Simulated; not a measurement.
Method: DFT PBE, scalar-relativistic, plane waves, PAW. All cells share a 420 eV cutoff and Γ-centred k meshes spaced at most about 0.3 Å⁻¹ (about 0.25 or finer for metals, 2π included). No spin polarisation.

All energies are static (0 K, no zero-point motion).

Two forms of SrInH3 were relaxed alike.

1.

```yaml
crystal:
  lattice:
    - [4.21141, 0.00000, 0.00000]
    - [0.00000, 4.21141, 0.00000]
    - [0.00000, 0.00000, 4.74005]
  atoms:
    - { symbol: Sr, position: [0.50000, 0.50000, 0.64217] }
    - { symbol: In, position: [0.00000, 0.00000, 0.00918] }
    - { symbol: H, position: [0.00000, 0.00000, 0.40822] }
    - { symbol: H, position: [0.50000, 0.00000, 0.94222] }
    - { symbol: H, position: [0.00000, 0.50000, 0.94222] }
```

2.

```yaml
crystal:
  lattice:
    - [4.27243, 0.00000, 0.00000]
    - [0.00000, 4.27243, 0.00000]
    - [0.00000, 0.00000, 4.27243]
  atoms:
    - { symbol: Sr, position: [0.00000, 0.00000, 0.00000] }
    - { symbol: In, position: [0.50000, 0.50000, 0.50000] }
    - { symbol: H, position: [0.50000, 0.50000, 0.00000] }
    - { symbol: H, position: [0.00000, 0.50000, 0.50000] }
    - { symbol: H, position: [0.50000, 0.00000, 0.50000] }
```

Question: Which is lower in energy, and by how much?

Answer: Cell 1 is lower, by 64 meV/atom. Cell 1 has space group P4mm (No. 99), 16.8 Å³/atom and no gap on its mesh; cell 2 has the cubic perovskite type, space group Pm-3m (No. 221), 15.6 Å³/atom and no gap. Counting H atoms around In and Sr (those within 1.25 times the shortest such distance or 1.15 times the sum of covalent radii; a plus sign parts nearer from farther groups), cell 1 has Sr 4, In 1+4 and cell 2 has Sr 12, In 6. The lower one is the more open, so pressure narrows the difference. In cell 1, Sr is surrounded by 4 H at 2.54 Å, 4 H at 3.18 Å and 4 In at 3.45 Å; In is surrounded by 1 H at 1.89 Å, 4 H at 2.13 Å, 1 H at 2.85 Å and 4 Sr at 3.45 Å; H on a site of symmetry 4mm has 1 In at 1.89 Å; 1 more site not described. In cell 2, around Sr lie 12 H at 3.02 Å and 8 In at 3.70 Å; around In lie 6 H at 2.14 Å and 8 Sr at 3.70 Å; H is surrounded by 2 In at 2.14 Å, 4 Sr at 3.02 Å and 8 H at 3.02 Å. Both come from invented guesses.

With hydrogen, zero-point motion can shift such differences by 10 meV/atom or more. Cells relaxed within their symmetry can be saddle points.
